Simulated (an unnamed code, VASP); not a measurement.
ZnO: VASP beside the unnamed code

```
Zn O
1.0
     3.42281    0.00000    0.00000
    -1.71141    2.96424    0.00000
     0.00000    0.00000    4.44997
Zn O
2 2
Cartesian
  0.0000 1.9762 0.0000
  1.7114 0.9881 2.2250
  0.0000 1.9762 2.2250
  1.7114 0.9881 4.4500
```

Measurements of this composition are mostly on another form, of space group No. 186.

Alike in both runs: functional PBEsol; k mesh 6 × 6 × 2; occupations gaussian, width 0.02 eV; no spin polarisation.

The unnamed code relaxed the structure, and its values are those at the end. VASP's run is a single point on that final structure, the one shown.

|  | VASP | unnamed code |
| --- | --- | --- |
| version | VASP 6.6.1 | unnamed code |
| potentials or method | VASP PAW PBE potentials, release 64 (Zn, O) | scalar-relativistic, plane waves, PAW |
| plane-wave cutoff (eV) | 520 | 420 |
| valence electrons in the cell | 36 | 36 |

The unnamed code gave:

```
gap on the k mesh at the Fermi level (eV) : 0.90
least direct gap on the mesh (eV)         : 0.99
pressure (GPa)                            : 0.0
```

Q: What did VASP give for the same quantities?

A: gap on the k mesh at the Fermi level (eV): 0.88; least direct gap on the mesh (eV): 0.97; pressure (GPa): 1.0.

The unnamed code warned: «pseudo_functional_mismatch».

Caveats: the k mesh is coarse (spacing up to 0.71 Å⁻¹), so the values aren't converged; the PAW data sets were made with another functional, which shifts forces and pressure a little (VASP). A k mesh can miss the band edges. PBEsol gaps usually lie below the measured ones, often by a third to a half.

Cost of the runs:

|  | VASP | unnamed code |
| --- | --- | --- |
| wall time | not given | 6.7 s |
| run on | 1 core | 4 threads |
| processor | Intel Xeon Platinum 8559C (Emerald Rapids) | Intel Xeon Platinum 8259CL (Skylake/Cascade Lake) |
| launch command | `mpirun -np 1 vasp_std > vasp.out` | `dft run input.yaml --threads 4 --pin off --max-ram 10240MiB --backend cpu --events-out ev --progress --plain --runs-dir out` |

Each time is that of a single run on a host shared with other jobs, which can slow it. The unnamed code's time covers its whole relaxation, of 12 steps. The unnamed code was a development build.
